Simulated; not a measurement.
All numbers below come from an electronic-structure code, DFT PBE, scalar-relativistic, plane waves, PAW. Settings: cutoff 420 eV, Γ-centred meshes spaced at most about 0.3 Å⁻¹, and about 0.25 Å⁻¹ or finer for metals (2π included), Gaussian smearing. No spin polarisation.

Temperature and zero-point effects are left out.

Task: Order these relaxed structures of Be2Br3 by energy, lowest first, with the energy over the lowest of them.
A.

```
CELL_PARAMETERS angstrom
7.64715 0.00000 0.00000
0.00000 7.64715 0.00000
0.00000 0.00000 3.91372
ATOMIC_POSITIONS crystal
Be 0.24423 0.74423 0.00000
Be 0.25577 0.24423 0.00000
Be 0.75577 0.25577 0.00000
Be 0.74423 0.75577 0.00000
Br 0.00000 0.00000 0.00000
Br 0.50000 0.50000 0.00000
Br 0.15269 0.65270 0.50000
Br 0.34730 0.15269 0.50000
Br 0.84730 0.34730 0.50000
Br 0.65270 0.84730 0.50000
```

B.

```
CELL_PARAMETERS angstrom
5.68385 0.00000 0.00000
-2.84193 4.92236 0.00000
0.00000 0.00000 4.29819
ATOMIC_POSITIONS crystal
Be 0.33333 0.66667 0.00000
Be 0.66667 0.33333 0.00000
Br 0.00000 0.00000 0.00000
Br 0.33333 0.66667 0.50000
Br 0.66667 0.33333 0.50000
```

C.

```
CELL_PARAMETERS angstrom
1.79176 1.03447 10.06474
-1.79176 1.03447 10.06474
0.00000 -2.06894 10.06474
ATOMIC_POSITIONS crystal
Be 0.38738 0.38738 0.38738
Be 0.61262 0.61262 0.61262
Br 0.00000 0.00000 0.00000
Br 0.23913 0.23913 0.23913
Br 0.76087 0.76087 0.76087
```

Result: C (0 meV/atom), A (188 meV/atom), B (438 meV/atom). Forms: C R-3m; A P4/mbm; B P6/mmm. Counting Br atoms around Be (those within 1.25 times the shortest such distance or 1.15 times the sum of covalent radii; a plus sign parts nearer from farther groups): C has Be 3+3; A has Be 2+2; B has Be 2. All come from invented guesses. The lowest form computed isn't among them: it has space group R-3c (No. 167), 29.5 Å³/atom and lies 73 meV/atom below the best shown.

Weakly bound directions are ill-defined at this level, which has no dispersion term (R-3m, P6/mmm), and this can change margins and order among such cells. In R-3m, P6/mmm an odd number of electrons in the primitive cell allows no gap without spin; a larger cell or a magnetic state could open one. Cells relaxed within their symmetry can be saddle points. Some candidate types were left out of the draw beforehand, so a known form may be missing.
